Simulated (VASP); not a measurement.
# NdTe (Fm-3m) in VASP: further runs, part 2 of 2

VASP 6.6.1. The steps go on from the part before.

**3. Single point, LDA+U, collinear spin, twin_end start**

Input file INCAR:

```
ALGO     = Normal         # electronic algorithm
EDIFF    = 1E-6           # SCF threshold, eV
ENCUT    = 520            # plane-wave cutoff, eV
GGA      = CA             # functional
ISIF     = 2              # what is computed and relaxed
ISMEAR   = 0              # smearing method
ISPIN    = 2              # spin polarisation
LASPH    = T              # aspherical terms in the spheres
LCHARG   = F              # write CHGCAR
LDAU     = T              # DFT+U
LDAUJ    = 0 0          
LDAUL    = 3 -1           # shell
LDAUPRINT= 1            
LDAUTYPE = 2            
LDAUU    = 8 0            # U, eV
LMAXMIX  = 6              # l up to which the mixer works
LORBIT   = 11             # projections on sites
LREAL    = F              # projectors in reciprocal space
LWAVE    = F              # write WAVECAR
MAGMOM   = 1.1 -0.01      # initial moments
NBANDS   = 21             # bands
NELM     = 150            # most SCF steps
PREC     = Accurate       # precision mode
SIGMA    = 0.05           # smearing width, eV
```

Input file KPOINTS:

```
k-points
0
Gamma
  5 5 5
```

Input file POSCAR:

```
NdTe
1.0
    0.0000000000      3.1409989100      3.1409989100
    3.1409989100      0.0000000000      3.1409989100
    3.1409989100      3.1409989100      0.0000000000
Nd Te
1 1
Direct
    0.5000000000      0.5000000000      0.5000000000
    0.0000000000      0.0000000000      0.0000000000
```

Potentials or basis: VASP PAW PBE potentials, release 64 (Nd, Te).

On the command line:

```bash
$ cat potpaw_PBE.64/Nd/POTCAR potpaw_PBE.64/Te/POTCAR > POTCAR
$ mpirun -np 1 vasp_std > vasp.out
```

OUTCAR:

```text
EDIFF = 1E-6
   ENCUT = 520
   GGA = CA
   ISIF = 2
   ISMEAR = 0
   ISPIN = 2
   LASPH = T
   LORBIT = 11
   LREAL = F
   NELM = 150
   PREC = Accurate

 ion  position               nearest neighbor table
   1  0.500  0.500  0.500-   2 3.14   2 3.14   2 3.14   2 3.14   2 3.14   2 3.14
   2  0.000  0.000  0.000-   1 3.14   1 3.14   1 3.14   1 3.14   1 3.14   1 3.14

  LATTYP: Found a face centered cubic cell.
 ALAT       =     6.2819978200

  Lattice vectors:

 A1 = (   0.0000000000,   3.1409989100,   3.1409989100)
 A2 = (   3.1409989100,   0.0000000000,   3.1409989100)
 A3 = (   3.1409989100,   3.1409989100,   0.0000000000)

Analysis of symmetry for initial positions (statically):
=====================================================================
 Subroutine PRICEL returns:
 Original cell was already a primitive cell.

 Routine SETGRP: Setting up the symmetry group for a
[... 471 lines left out ...]
      4     -12.2719      1.00000
      5      -5.7949      1.00000
      6       4.7428      1.00000
[... 229 lines left out ...]
     20      10.8591      0.00000
     21      12.4694      0.00000

------------------------ aborting loop because EDIFF is reached ----------------------------------------

  FORCE on cell =-STRESS in cart. coord.  units (eV):
  Direction    XX          YY          ZZ          XY          YZ          ZX
  --------------------------------------------------------------------------------------
  -------------------------------------------------------------------------------------
  Total       -0.7772160     -0.7772160     -0.7772160      0.0000000      0.0000000      0.0000000
  in kB      -20.0918043    -20.0918043    -20.0918043      0.0000000      0.0000000      0.0000000
  external PRESSURE =     -20.0918043 kB  Pullay stress =       0.0000000 kB

 VOLUME and BASIS-vectors are now :
 -----------------------------------------------------------------------------
  energy-cutoff  :      520.00
  volume of cell :       61.98
      direct lattice vectors                 reciprocal lattice vectors
     0.000000000  3.140998910  3.140998910    -0.159185028  0.159185028  0.159185028
     3.140998910  0.000000000  3.140998910     0.159185028 -0.159185028  0.159185028
     3.140998910  3.140998910  0.000000000     0.159185028  0.159185028 -0.159185028

 POSITION                                       TOTAL-FORCE (eV/Angst)
 -----------------------------------------------------------------------------------
      3.14100      3.14100      3.14100         0.000000     -0.000000      0.000000
      0.00000      0.00000      0.00000        -0.000000      0.000000     -0.000000
 -----------------------------------------------------------------------------------
    total drift:                                0.000000      0.000000      0.000000

  FREE ENERGIE OF THE ION-ELECTRON SYSTEM (eV)
  ---------------------------------------------------
  free  energy   TOTEN  =       -11.9565361873 eV

  energy  without entropy=      -11.9537626810  energy(sigma->0) =      -11.95514943

 total charge

# of ion       s       p       d       f       tot
--------------------------------------------------
    1        1.959   5.311   0.636   3.025  10.931
    2        1.348   2.125   0.039   0.000   3.512
--------------------------------------------------
tot          3.307   7.436   0.676   3.025  14.444

 magnetization (x)

# of ion       s       p       d       f       tot
--------------------------------------------------
    1       -0.006  -0.107   0.071   2.982   2.941
    2       -0.002  -0.020   0.004   0.000  -0.018
--------------------------------------------------
tot         -0.008  -0.127   0.075   2.982   2.923
```

stdout:

```text
POSCAR found type information on POSCAR NdTe
 POSCAR found :  2 types and       2 ions
 scaLAPACK will be used
 -----------------------------------------------------------------------------
|                                                                             |
|                                                                             |
|     You enforced a specific xc type in the INCAR file but a different       |
|     I HOPE YOU KNOW WHAT YOU ARE DOING!                                     |
|                                                                             |
 -----------------------------------------------------------------------------

 LDA part: xc-table for (Slater(with rela. corr.)+CA(PZ))
 , standard interpolation
 POSCAR, INCAR and KPOINTS ok, starting setup
 FFT: planning ... GRIDC
 FFT: planning ... GRID_SOFT
 FFT: planning ... GRID
 WAVECAR not read
 entering main loop
```

Run time: 61 s. Hardware: 1 thread of Intel Xeon Platinum 8488C (Sapphire Rapids), shared host; peak memory 0.19 GiB.

What came out:

| Property | Result |
| --- | --- |
| Free energy | -11.9565 eV |
| Pressure | -2.0 GPa |
| Band gap on the k mesh | none (metal or under the smearing width) |
| Net moment | 3.18 μB per cell |
| Site moments | Nd +2.94; Te -0.02 μB |
| Valence electrons inside the program's atomic spheres | Nd 10.93; Te 3.51 |

Eigenvalues of the final occupation matrices:
```tsv
site	spin	trace	eigenvalues
site 1 f	1	3.01	0.01 0.01 0.01 0.03 0.98 0.98 0.98
site 1 f	2	0.02	0.00 0.00 0.00 0.00 0.00 0.00 0.00
```

Caveat: the magnetic or orbital state may not be the lowest; the PAW data sets were made with another functional, which shifts forces and pressure a little; spin-orbit coupling is left out, which moves the levels of the heavy elements.
